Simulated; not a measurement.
# GaBi (rocksalt type): a single-point run

The task is a single-point run on GaBi (rocksalt type). The structure is shown as the input types it.

Program: an electronic-structure code. Level of theory: DFT, PBE, all-electron LAPW, scalar-relativistic. These are calculated values, not measurements.

## 1. Starting point

The structure is cubic, space group Fm-3m (No. 225). The conventional cell has a = 5.958 Å, b = 5.958 Å, c = 5.958 Å, α = 90.00°, β = 90.00°, γ = 90.00°. Ga (site symmetry m-3m) is surrounded by 6 Bi at 2.98 Å. Around Bi (site symmetry m-3m) lie 6 Ga at 2.98 Å.

Coordinates:

```
Ga Bi
1.0
     0.00000    2.97889    2.97889
     2.97889    0.00000    2.97889
     2.97889    2.97889    0.00000
Ga Bi
1 1
Cartesian
  0.0000 0.0000 0.0000
  2.9789 2.9789 2.9789
```

## 2. Input and run

Input file input.yaml:

```yaml
crystal:
  lattice:
    - [0.0, 2.9788946262, 2.9788946262]
    - [2.9788946262, 0.0, 2.9788946262]
    - [2.9788946262, 2.9788946262, 0.0]
  atoms:
    - { symbol: Ga, position: [0.0, 0.0, 0.0] }
    - { symbol: Bi, position: [0.5, 0.5, 0.5] }
kpoints:
  mp_grid: { grid: [11, 11, 11] }
scf:
  occupations: { method: fixed }
  max_iter: 80
hamiltonian:
  xc: pbe
  pseudopotentials: { kind: all_electron, lapw: { basis_error: 0.00025 } }
output:
  forces: true
  stress: true
  eigenvalues: true
```

The run is started by

```console
$ dft run input.yaml --threads 1 --pin off --max-ram 2048MiB --backend cpu --events-out ev --progress --plain --runs-dir out
```

Q: Will this input give a usable result? If not, why, and what should change?

This run ends as converged, with warnings (band overlap at count, metallic iterate, unresolved pair at count). Its log warns: «a fill by count may have filled part of one level: at k-index 0 the highest filled band, 13.338621 eV, and the lowest empty band, 13.338621 eV, stand 3.553e-15 eV apart ...»

Look at the input: scf.occupations.method is fixed; scf.occupations.width is missing. What could go wrong: fixed occupations where they can't hold. The run converged, but that does not make its result sound.

Run again and compare: set scf.occupations.method to fermi_dirac and scf.occupations.width to 0.03.

Of two timed runs behind this (inputs of 2 atoms), the shorter took 23 s of wall time and the longer 25 s, on one thread (processor not recorded). The program was a development build.
